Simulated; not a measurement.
Theory: DFT PBE, scalar-relativistic, plane waves, PAW. Settings: cutoff 420 eV, Γ-centred meshes spaced at most about 0.3 Å⁻¹, and about 0.25 Å⁻¹ or finer for metals (2π included), Gaussian smearing. No spin polarisation.

Temperature and zero-point effects are left out.

Two relaxed structures of HfB3N:

1.

```yaml
crystal:
  lattice:
    - [3.42046, 0.00000, 0.00000]
    - [0.00000, 5.34430, 0.00000]
    - [0.00000, 0.00000, 5.38375]
  atoms:
    - { symbol: Hf, position: [0.00000, 0.82887, 0.04830] }
    - { symbol: Hf, position: [0.00000, 0.17113, 0.54830] }
    - { symbol: B, position: [0.50000, 0.84150, 0.65162] }
    - { symbol: B, position: [0.50000, 0.07140, 0.85440] }
    - { symbol: B, position: [0.50000, 0.15850, 0.15162] }
    - { symbol: B, position: [0.50000, 0.92860, 0.35440] }
    - { symbol: B, position: [0.50000, 0.38660, 0.83364] }
    - { symbol: B, position: [0.50000, 0.61340, 0.33364] }
    - { symbol: N, position: [0.50000, 0.54886, 0.61204] }
    - { symbol: N, position: [0.50000, 0.45114, 0.11204] }
```

2.

```yaml
crystal:
  lattice:
    - [5.83044, -1.49920, 0.00000]
    - [5.83044, 1.49920, 0.00000]
    - [-2.20654, 0.00000, 5.63010]
  atoms:
    - { symbol: Hf, position: [0.44623, 0.44623, 0.19690] }
    - { symbol: Hf, position: [0.55376, 0.55376, 0.80310] }
    - { symbol: B, position: [0.76837, 0.76837, 0.06905] }
    - { symbol: B, position: [0.23163, 0.23163, 0.93095] }
    - { symbol: B, position: [0.27787, 0.27787, 0.48000] }
    - { symbol: B, position: [0.72213, 0.72213, 0.52000] }
    - { symbol: B, position: [0.16872, 0.16872, 0.61131] }
    - { symbol: B, position: [0.83128, 0.83128, 0.38869] }
    - { symbol: N, position: [0.00000, 0.00000, 0.50000] }
    - { symbol: N, position: [0.00000, 0.00000, 0.00000] }
```

Problem. Which form is favoured at zero pressure, and by what margin per atom?

Solution. Cell 2 is lower, by 37 meV/atom. Cell 1 has space group Pmc2_1 (No. 26), 9.8 Å³/atom and no gap on its mesh; cell 2 has space group C2/m (No. 12), 9.8 Å³/atom and no gap. Counting B or N atoms around Hf (for each partner element, those within 1.25 times its shortest distance or 1.15 times the sum of covalent radii, where it is the nearest in units of that sum or under 1.3; a plus sign parts groups by distance over the sum of covalent radii), cell 1 has Hf 12+2 and cell 2 has Hf 9. Cell 1 holds B–B chains (shortest 1.64 Å); cell 2 holds B–B nets (shortest 1.69 Å). In cell 1, Hf has 8 B at 2.39–2.57 Å, 2 N at 2.67 Å, 2 B at 2.74 Å, 2 B at 3.14 Å, 2 Hf at 3.25 Å and 2 N at 3.27 Å; B on its first site has 1 N at 1.58 Å, 2 B at 1.64–1.67 Å, 1 B at 2.10 Å, 2 Hf at 2.52 Å, 1 B at 2.62 Å and 2 Hf at 2.74 Å; N is surrounded by 3 B at 1.47–1.58 Å, 1 B at 2.46 Å and 2 Hf at 2.67 Å; 2 more sites not described. In cell 2, Hf has 4 N at 2.15–2.27 Å, 5 B at 2.43–2.55 Å, 3 Hf at 3.00–3.07 Å and 2 B at 3.04–3.10 Å; B on its first site is surrounded by 2 B at 1.69 Å, 1 B at 1.80 Å and 3 Hf at 2.43–2.44 Å; around N on its first site lie 2 B at 1.83 Å and 4 Hf at 2.27 Å; 3 more sites not described. Both come from invented guesses.

Spin–orbit coupling, which can matter for Hf, is left out. Cells relaxed within their symmetry can be saddle points.
